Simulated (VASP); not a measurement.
Hf2O3:

```
CELL_PARAMETERS angstrom
5.11800 0.00000 0.00000
0.00000 5.18570 0.00000
-0.85866 0.00000 5.21387
ATOMIC_POSITIONS crystal
Hf 0.27550 0.03970 0.20800
Hf 0.72450 0.53970 0.29200
Hf 0.72450 0.96030 0.79200
Hf 0.27550 0.46030 0.70800
O 0.55130 0.25810 0.01990
O 0.55130 0.24190 0.51990
O 0.07420 0.33160 0.34670
O 0.92580 0.83160 0.15330
O 0.92580 0.66840 0.65330
O 0.07420 0.16840 0.84670
```

The cell was built by a generator and needn't be a form met in nature.

```yaml
Program: VASP 6.6.1
Task: relaxation of cell and atoms
Functional: PBE
Potentials_or_basis: VASP PAW PBE potentials, release 64 (Hf_pv, O)
Cutoff: 600 eV
k_mesh: 4 × 4 × 4
Occupations: gaussian, width 0.05 eV
Spin: no spin polarisation
```

At the start: pressure -1.4 GPa; volume 13.84 Å³/atom.

**Question.** Where does the relaxation end?

**Answer.** Over 49 steps the energy falls by 15.5 meV/atom and the volume is 13.79 Å³/atom (-0.4 %); space group Pc (No. 7, to 0.05 Å).

The path:
```csv
step,energy change (eV),largest force (eV/Å),pressure (GPa),volume (Å³)
1,0.0000,0.4211,-1.35,138.38
3,-0.0313,0.3157,1.67,136.64
5,-0.0560,0.3023,-0.02,137.88
7,-0.0627,0.1305,0.05,138.17
9,-0.0679,0.1326,-0.12,138.56
11,-0.0736,0.1330,-0.05,138.51
13,-0.0850,0.1398,0.75,138.11
15,-0.0874,0.2343,1.24,137.83
17,-0.0917,0.2246,0.95,138.01
19,-0.1017,0.2857,-0.47,138.79
21,-0.1208,0.2171,-0.66,138.86
23,-0.1393,0.2053,0.20,137.97
25,-0.1456,0.1551,0.09,137.88
27,-0.1510,0.1022,0.10,137.69
29,-0.1541,0.0438,0.06,137.67
31,-0.1545,0.0280,0.00,137.72
33,-0.1547,0.0211,-0.04,137.76
35,-0.1549,0.0221,0.01,137.74
37,-0.1550,0.0169,0.01,137.77
39,-0.1551,0.0244,-0.05,137.85
41,-0.1551,0.0339,0.03,137.90
43,-0.1552,0.0164,-0.01,137.89
45,-0.1553,0.0160,-0.01,137.88
47,-0.1554,0.0101,0.01,137.88
49,-0.1554,0.0078,-0.01,137.89
```

Final structure:
```
Hf O
1.0
     5.19412    0.00000   -0.06913
     0.00000    5.00274    0.00000
    -0.94117    0.00000    5.31909
Hf O
4 6
Direct
  0.27441 0.04634 0.20757
  0.73288 0.54200 0.28601
  0.73288 0.95800 0.78601
  0.27441 0.45366 0.70757
  0.54258 0.25671 0.02098
  0.54258 0.24329 0.52098
  0.05093 0.28485 0.38583
  0.95049 0.79166 0.11951
  0.95049 0.70834 0.61951
  0.05093 0.21515 0.88583
```

Run time: the PBE cell relaxation behind this (10 atoms in its input) took 79 min of wall time on one MPI rank of Intel Xeon Platinum 8375C (Ice Lake). Command: `mpirun -np 1 vasp_std > vasp.out`. The host was shared with other jobs.
